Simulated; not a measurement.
Input

```yaml
crystal:
  lattice:
    - [3.5254422527, 0.0, 0.0]
    - [-1.7627211264, 3.0531225504, 0.0]
    - [0.0, 0.0, 5.8013321518]
  atoms:
    - { symbol: Bi, position: [0.3333333333, 0.6666666667, 0.25] }
    - { symbol: Bi, position: [0.6666666667, 0.3333333333, 0.75] }
hamiltonian:
  xc: rpbe
  pseudopotentials:
    kind: paw
    paw:
      Bi: "pseudopotentials/Bi.paw"
basis:
  ecutwfc: 420
  fft_grid_basis: typed
kpoints:
  mp_grid: { grid: [17, 17, 9], shift: [0, 0, 0] }
magnetization:
  spin_polarized: false
scf:
  occupations: { method: fermi_dirac, width: 0.1 }
output:
  stress: true
```

Terminal output

```
Engine: dft, aarch64-unknown-linux-gnu
Pseudopotentials: kind: paw
Pseudopotential: Bi, paw, valence charge 15, recommended cutoff 420 eV (normal) 
Functional definition: RPBE
  parameter kappa = 0.804
  parameter beta = 0.06672455060314922
  exchange = rpbe_x(kappa = kappa, mu = beta*pi^2/3)
  correlation = pbe_c(beta = beta)
Crystal: 2 atoms, lattice volume = 62.443 Å³
Basis set: ecut = 420 eV, 1225 PW (Γ)
Bands: 19, of which v1, the nominal top of the filled ones, is band 15 counted from 1 (14 counted from 0)
Symmetry: 24 space group operations
Space group: P63/mmc (ITA 194), of the structure as read, at distance tolerance 4.0e-5 Å
k-points: 165 of 2601
Non-local potential: Bi, projectors of the file, l = 0: 2, l = 1: 2, l = 2: 2, l = 3: 2
PAW form: soft (Blöchl's): semilocal exchange-correlation on the pseudo side does not see the compensation charge
PAW frozen core: Bi, regenerated for the run's functional, and the local potential with it (the file was generated under x = pbe(κ = 0.804, μ = 0.2195149727645171), c = pbe(β = 0.06672455060314922))
PAW one-centre angular grid: Bi, 590 points (default); XC on 64 Gauss nodes
Initial density: superposition of atomic densities (neutral atoms: chi_scale 0, normalization atom), corrected by the library's trained network
Initial wavefunctions: pseudopotential atomic-orbital guess
Functional: x = rpbe, c = pbe(β = 0.06672455060314922)
SCF iter   1: F=—  HF=-24823.922515 eV  |F-HF|=—  |Δ(HF+E_count)|=         —  Δρ=2.31e-3  dr2=2.47e-3  ethr=1.77e-3  ⟨swp⟩=5.7  Hψ=14708  notcnv=0
SCF iter   2: F=—  HF=-24823.921319 eV  |F-HF|=—  |Δ(HF+E_count)|=   1.20e-3  Δρ=9.96e-4  dr2=4.93e-4  ethr=8.25e-6  ⟨swp⟩=2.2  Hψ=6781  notcnv=0
SCF iter   3: F=—  HF=-24823.921495 eV  |F-HF|=—  |Δ(HF+E_count)|=   1.76e-4  Δρ=3.83e-4  dr2=8.42e-5  ethr=1.64e-6  ⟨swp⟩=2.9  Hψ=5674  notcnv=0
SCF iter   4: F=—  HF=-24823.921533 eV  |F-HF|=—  |Δ(HF+E_count)|=   3.73e-5  Δρ=8.96e-5  dr2=3.76e-6  ethr=2.81e-7  ⟨swp⟩=2.8  Hψ=5918  notcnv=0
iter 5 did not close the SCF: its close was put off for the readings that it lacked (scf_convergence_deferred on its scf_iter line)
SCF iter   5: F=-24823.921533 eV  HF=-24823.921533 eV  |F-HF|=6.82e-9  |Δ(HF+E_count)|=   1.82e-8  Δρ=1.39e-5  dr2=7.20e-8  ethr=1.25e-8  ⟨swp⟩=2.0  Hψ=5587  notcnv=0
SCF iter   6: F=-24823.921533 eV  HF=-24823.921533 eV  |F-HF|=4.45e-9  |Δ(HF+E_count)|=   3.32e-8  Δρ=5.07e-6  dr2=8.98e-9  ethr=2.40e-10  ⟨swp⟩=3.0  Hψ=11139  notcnv=0
SCF 1 converged in 6 iterations: F = -24823.921533 eV  dr2 = 8.98e-9
SCF converged after 6 iterations
Free energy (F): -24823.921533 eV
Harris-Foulkes:  -24823.921533 eV  (|F-HF|=4.45e-9)
Internal energy: -24823.880180 eV  (E = F + TS)
E sigma→0 (E₀):  -24823.900856 eV
Entropy (-TS):   -0.041353 eV (-20.677 meV/atom)
Fermi energy:    11.913068 eV
--- Per-component energies (eV) ---
  E_band       = -163.580186
  E_kinetic    = 603.457745
  E_local      = -2803.189602  (includes V_loc(G=0)·N_el)
  E_nonlocal   = 1119.782579
  E_hartree    = 887.895028
  E_xc         = -303.253963
  E_vxc        = -288.478447  (∫ρ·V_xc dr)
  E_paw        = -21357.001981  (= ΣΔE_a)
  E_vpaw       = -570.937335  (= ΣTr[D̂ρ^β])
  E_aug_tail   = -0.000811  (compensation charges beyond the density's cutoff)
  E_ewald      = -2971.684958
  E_core_change = 0.115784  (= ΣΔE_core)
  E_smearing   = -0.041353  (= −TS)
  E_closure    = 0.000000  (closes the sum)
  Σ components = -24823.921533   (vs F -24823.921533, Δ=0.00e0)
--- Stress (GPa, compression-positive) ---
        2.153733      -0.000000      -0.000000
       -0.000000       2.153733      -0.000000
       -0.000000      -0.000000       2.455752
  P = ⅓ Tr σ = 2.2544 GPa (22.544 kbar)
```

Run time: the RPBE equation of state behind this (2 atoms in its input) took 4.8 s of wall time on 2 threads (processor not recorded). The program was a development build.
